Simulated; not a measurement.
**Pressure coefficients of CrAs**

```cif
data_structure
_symmetry_space_group_name_H-M 'F-43m'
_symmetry_Int_Tables_number 216
_cell_length_a 5.6438
_cell_length_b 5.6438
_cell_length_c 5.6438
_cell_angle_alpha 90.000
_cell_angle_beta 90.000
_cell_angle_gamma 90.000
_cell_volume 179.77
loop_
_atom_site_label
_atom_site_type_symbol
_atom_site_symmetry_multiplicity
_atom_site_Wyckoff_symbol
_atom_site_fract_x
_atom_site_fract_y
_atom_site_fract_z
_atom_site_occupancy
Cr1 Cr 4 a 0.00000 0.00000 0.00000 1
As1 As 4 d 0.25000 0.25000 0.75000 1
```

The runs use the primitive cell with vectors (0.000, 2.822, 2.822), (2.822, 0.000, 2.822), (2.822, 2.822, 0.000) Å, to which the k mesh refers.

The structure comes from a relaxation in the same program, started in the zincblende type, and has space group F-43m. Whether it is a known phase or the ground state wasn't checked.

Other magnetic orders may lie lower; this is the state that the run reached.

Theory: DFT, PBE, all-electron LAPW, scalar-relativistic.

Settings: a Γ-centred 10×10×10 k mesh, Fermi–Dirac smearing of 0.05 eV, basis error target 0.25 meV/atom, spin-polarised from start moments Cr1 3 μB.

The cell is scaled evenly with fractional coordinates held.

```json
{"V/V(cell)": "0.9800", "P (GPa)": "1.48", "cell moment (μB)": "2.999"}
{"V/V(cell)": "1.0000", "P (GPa)": "0.01", "cell moment (μB)": "3.000"}
{"V/V(cell)": "1.0200", "P (GPa)": "-1.32", "cell moment (μB)": "3.000"}
{"V/V(cell)": "1.0400", "P (GPa)": "-2.50", "cell moment (μB)": "3.000"}
```

(1) From the rows at 0.9800 and 1.0200, what is the bulk modulus at the cell's volume?

(2) How does the moment scale with volume?

(3) Predict the row at V/V(cell) = 0.9600. How far is a linear estimate of P off?

Results:

(1) B = −ΔP/Δln V = −[(-1.32) − (1.48)]/0.04001 = 70.0 GPa.

(2) dln M/dln V = ln(3.000/2.999)/0.04001 = 0.01: the moment hardly moves, as with a saturated or integer moment.

(3) P = 3.10 GPa, moment 2.994 μB. The linear estimate P(cell) − B ln(V/V(cell)) = 2.87 GPa misses by 0.23 GPa, since the modulus grows under compression.

Cost: 5 timed runs behind this (inputs of 2 atoms) took 57 to 74 s of wall time each (median 59 s), on one thread (processor not recorded). Launch command: `dft run input.yaml --threads 1 --pin off --max-ram 3072MiB --backend cpu --events-out ev --progress --plain --runs-dir out`. The program was a development build.
